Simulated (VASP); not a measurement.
# C₂Cl₂F₂: constrained RPA: how the levels kept from screening move one pair's Coulomb integrals

C₂Cl₂F₂, molecule in box, 6 atoms in the cell. PBE, constrained RPA for the effective Coulomb interaction; PAW potentials F_GW, C_GW, Cl_GW (PBE set).

Room added around the molecule (Å): 8; Target states: HOMO and LUMO; Empty bands asked for: 398; Cutoff of the response function (eV): 80.

## Input

INCAR.step1:
```
SYSTEM = CClF
ENCUT = 490
PREC = Accurate
ISMEAR = -1
SIGMA = 0.02
LASPH = .True.
EDIFF = 1E-7
GGA = PE
ALGO = Normal
NELM = 150
LWAVE = .True.
LCHARG = .False.
```

INCAR.step2, as INCAR.step1 but for:
```
- NELM = 150
+ NELM = 40
+ NELMIN = 12
+ NBANDS = 416
+ LOPTICS = .True.
```

INCAR.step3:
```
SYSTEM = CClF
ENCUT = 490
PREC = Accurate
ISMEAR = -1
SIGMA = 0.02
LASPH = .True.
GGA = PE
ALGO = CRPA
NBANDS = 416
ENCUTGW = 80
PRECFOCK = Fast
LOCALIZED_BASIS = BLOCH
LWAVE = .False.
LCHARG = .False.
NTARGET_STATES = 18 19
```

INCAR.step4, as INCAR.step3 but for:
```
+ NCRPA_BANDS = 18 19
```

INCAR.step5 to INCAR.step6 change the same tag again: NCRPA_BANDS = 17 18 19 20, 16 17 18 19 20 21.

KPOINTS:
```
k-points
0
Gamma
  1 1 1
```

POSCAR:
```
CClF
1.0
   10.0700000000      0.0000000000      0.0000000000
    0.0000000000     11.7700000000      0.0000000000
    0.0000000000      0.0000000000     11.1800000000
F C Cl
2 2 2
Direct
    0.5182274100      0.3399490200      0.4551699500
    0.3974627600      0.5177400100      0.3579695900
    0.5198957300      0.4392948200      0.5104025100
    0.4593793400      0.5284027200      0.4616726300
    0.6025372400      0.4403823300      0.6420304100
    0.4533316700      0.6600509800      0.5219230800
```

Commands (each step's output is kept before the next begins):
```
cat potpaw_PBE.64/F_GW/POTCAR potpaw_PBE.64/C_GW/POTCAR potpaw_PBE.64/Cl_GW/POTCAR > POTCAR
cp INCAR.step1 INCAR
mpirun -np 4 vasp_std > vasp.out
cp INCAR.step2 INCAR
mpirun -np 4 vasp_std > vasp.out
cp INCAR.step3 INCAR
mpirun -np 4 vasp_std > vasp.out
rm WFULL*.tmp
cp INCAR.step4 INCAR
mpirun -np 4 vasp_std > vasp.out
rm WFULL*.tmp
cp INCAR.step5 INCAR
mpirun -np 4 vasp_std > vasp.out
rm WFULL*.tmp
cp INCAR.step6 INCAR
mpirun -np 4 vasp_std > vasp.out
```

## Result

- Smallest screened Coulomb mean in the table (eV): 7.13
- Largest (eV): 7.21

The same integrals with different levels kept from screening:

| Transitions left out of the screening | Number of target states | Screened Coulomb mean (eV) | Screened exchange between states (eV) | Bare exchange between states (eV) |
|---|---|---|---|---|
| nothing | 2 | 7.13 | 0.73 | 2.25 |
| HOMO and LUMO (bands 18 to 19) | 2 | 7.17 | 1.26 | 2.25 |
| HOMO-1 to LUMO+1 (bands 17 to 20) | 2 | 7.17 | 1.26 | 2.25 |
| HOMO-2 to LUMO+2 (bands 16 to 21) | 2 | 7.21 | 1.26 | 2.25 |

Target levels:

| Band | Energy (eV) | Occupation |
|---|---|---|
| 18 | -5.64 | 1.00 |
| 19 | -0.82 | 0.00 |

Limits: another level lies only 0.11 eV from the targets, so small changes of the settings can swap it in.

VASP 6.6.1 took 328 s on 4 cores (AMD EPYC 7R13 (Zen 3)), a shared host.
